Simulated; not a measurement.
# SnBi2Te4: the cost of one run

Computed with an electronic-structure code (DFT PBE, scalar-relativistic, plane waves, PAW, unless a step's input says otherwise).

### 1 The structure to begin with

Symmetry: R-3m, No. 166, trigonal system. Conventional cell: a = 4.439 Å, b = 4.439 Å, c = 43.366 Å, α = 90.00°, β = 90.00°, γ = 120.00°. Sn (site symmetry -3m) has 6 Te at 3.17 Å as nearest neighbours. Around Bi (site symmetry 3m) lie 6 Te at 3.07 to 3.29 Å. Te (site symmetry 3m) has 3 Bi at 3.07 Å as nearest neighbours. Te (site symmetry 3m) has 3 Sn at 3.17 Å and 3 Bi at 3.29 Å as nearest neighbours.

Structure file:

```
CELL_PARAMETERS angstrom
2.21953 1.28145 14.45529
-2.21953 1.28145 14.45529
0.00000 -2.56290 14.45529
ATOMIC_POSITIONS crystal
Sn 0.00000 0.00000 0.00000
Bi 0.57634 0.57634 0.57634
Bi 0.42366 0.42366 0.42366
Te 0.87062 0.87062 0.87062
Te 0.70954 0.70954 0.70954
Te 0.29046 0.29046 0.29046
Te 0.12938 0.12938 0.12938
```

The start is a polymorph listed in a database, not an invented cell.

### 2 Probe: one point on a coarse mesh

File input.yaml:

```yaml
crystal:
  lattice:
    - [2.21953368, 1.28144837, 14.45529175]
    - [-2.21953368, 1.28144837, 14.45529175]
    - [0.0, -2.56289673, 14.45529175]
  atoms:
    - { symbol: Sn, position: [0.0, 0.0, 0.0] }
    - { symbol: Bi, position: [0.57633567, 0.57633567, 0.57633567] }
    - { symbol: Bi, position: [0.42366433, 0.42366433, 0.42366433] }
    - { symbol: Te, position: [0.87061548, 0.87061548, 0.87061548] }
    - { symbol: Te, position: [0.70954299, 0.70954299, 0.70954299] }
    - { symbol: Te, position: [0.29045701, 0.29045701, 0.29045701] }
    - { symbol: Te, position: [0.12938452, 0.12938452, 0.12938452] }
basis:
  ecutwfc: 420
kpoints:
  mp_grid: { grid: [6, 6, 6] }
hamiltonian:
  xc: pbe
scf:
  occupations: { method: gaussian, width: 0.1 }
  lower_state_search: "off"
output:
  forces: true
  stress: true
  eigenvalues: true
```

Command:

```console
dft run input.yaml --threads 1 --pin off --max-ram 2560MiB --backend cpu --events-out ev --progress --plain --runs-dir out
```

**Question.** How long does this run take on 1 thread of Intel Xeon 6975P-C (Granite Rapids), shared host, and how much memory does it need?

About 14 s, with a peak of 0.74 GiB.
